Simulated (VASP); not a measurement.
Runs of VASP 6.6.1 on F. It takes space group Pm-3m (No. 221, cubic). The conventional cell has a = 2.194 Å, b = 2.194 Å, c = 2.194 Å, α = 90.00°, β = 90.00°, γ = 90.00°. Around F (site symmetry m-3m) lie 6 F at 2.19 Å. The real solid is made of molecules; this cell is a model form.

| task | cell | gap on the mesh (eV) | pressure (GPa) |
| --- | --- | --- | --- |
| electric field gradients | volume scaled by 0.9405, PAW files | none | 3.5 |
| single point | as given | none | -0.8 |
| electric field gradients | volume scaled by 0.98, PAW files | none | (a) |
| electric field gradients | volume scaled by 1.06, PAW files | none | -3.7 |

Alike in all rows: level PBE; potentials or basis VASP PAW PBE potentials, release 64 (F); no spin polarisation; k mesh 15 × 15 × 15; cutoff (eV) 520; smearing fermi-dirac 0.08 eV.

Problem. Fill in the values left out.

Solution. (a) 0.5.

Caveats: an odd number of electrons without spin polarisation forces a metal; a magnetic or distorted state may lie lower.

A gap of «none» marks a metal or a gap under the smearing width.

Run times: 4 timed runs behind this took 3.9 to 5.5 s of wall time each, on one MPI rank of AMD EPYC 9R45 (Zen 5). Among them: PBE single point, 3.9 s. Launch command: `mpirun -np 1 vasp_std > vasp.out`. The hosts were shared, so the times are rough.
